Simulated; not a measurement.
Input and command of a plane-wave DFT calculation:

```yaml
crystal:
  lattice:
    - [5.414096088, 0.0, 0.0]
    - [0.0, 5.414096088, 0.0]
    - [0.0, 0.0, 5.414096088]
  atoms:
    - { symbol: Se, position: [0.0, 0.0, 0.0] }
    - { symbol: Se, position: [0.5, 0.5, 0.5] }
    - { symbol: O, position: [0.0, 0.5, 0.25] }
    - { symbol: O, position: [0.0, 0.5, 0.75] }
    - { symbol: O, position: [0.25, 0.0, 0.5] }
    - { symbol: O, position: [0.75, 0.0, 0.5] }
    - { symbol: O, position: [0.5, 0.75, 0.0] }
    - { symbol: O, position: [0.5, 0.25, 0.0] }
basis:
  ecutwfc: 420
kpoints:
  mp_grid: { grid: [4, 4, 4] }
hamiltonian:
  xc: pbe
scf:
  occupations: { method: gaussian, width: 0.1 }
  lower_state_search: "off"
output:
  forces: true
  stress: true
  eigenvalues: true
```

```bash
dft run input.yaml --threads 1 --pin off --max-ram 2560MiB --backend cpu --events-out ev --progress --plain --runs-dir out
```

Processor: Intel(R) Xeon(R) 6975P-C (Granite Rapids), 1 thread, on a host shared with other jobs.

Problem. How long does it run, and how much memory does it take?

Solution. About 2.1 s on 1 thread of Intel(R) Xeon(R) 6975P-C (Granite Rapids), with other jobs on the host, peak memory 0.44 GiB. It solves 42 bands at 10 k points (the mesh reduced by the symmetry that the task leaves, which can be less than the crystal's) with about 3071 plane waves, in 9 SCF iterations.
